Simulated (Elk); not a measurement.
**A metal with nuclear charge 73.98 (Ta–W)**

Fractional nuclear charges stand for the mean of neighbouring elements (the virtual-crystal approximation); no such atom exists.

Elk 11.2.3 (with local patches), all-electron APW+lo, PBEsol, scalar-relativistic bands, R·Kmax = 7.5, lmax = 8, energies extrapolated to zero smearing, Fermi–Dirac smearing of 0.054 eV, spheres of 2.48 bohr, meshes bcc 17×17×17, fcc 16×16×16, hcp 15×15×9; all structures at 16.19 Å³/atom, hcp at c/a = 1.62. For eight real non-magnetic metals such differences agreed with a second LAPW code within 2 meV/atom on the same meshes, but the meshes themselves leave up to 10 meV/atom. N(EF) comes from the interpolated density of states. The volume was set, not relaxed.

(1) Which structure is lowest at this volume?

## Answers

(1) bcc, 496 meV/atom below fcc:

```tsv
structure	E − E(bcc, no spin) (meV/atom)	N(EF), interpolated DOS (states/eV/atom)
bcc	0.0	0.42
fcc	496.0	1.19
hcp	584.9	1.47
```

Time and hardware: 3 timed runs behind this took 39 to 99 s of wall time each, on one thread of Arm Neoverse N1. Launch command: `OMP_NUM_THREADS=1 elk`. The hosts were shared with other jobs, which can slow a run.
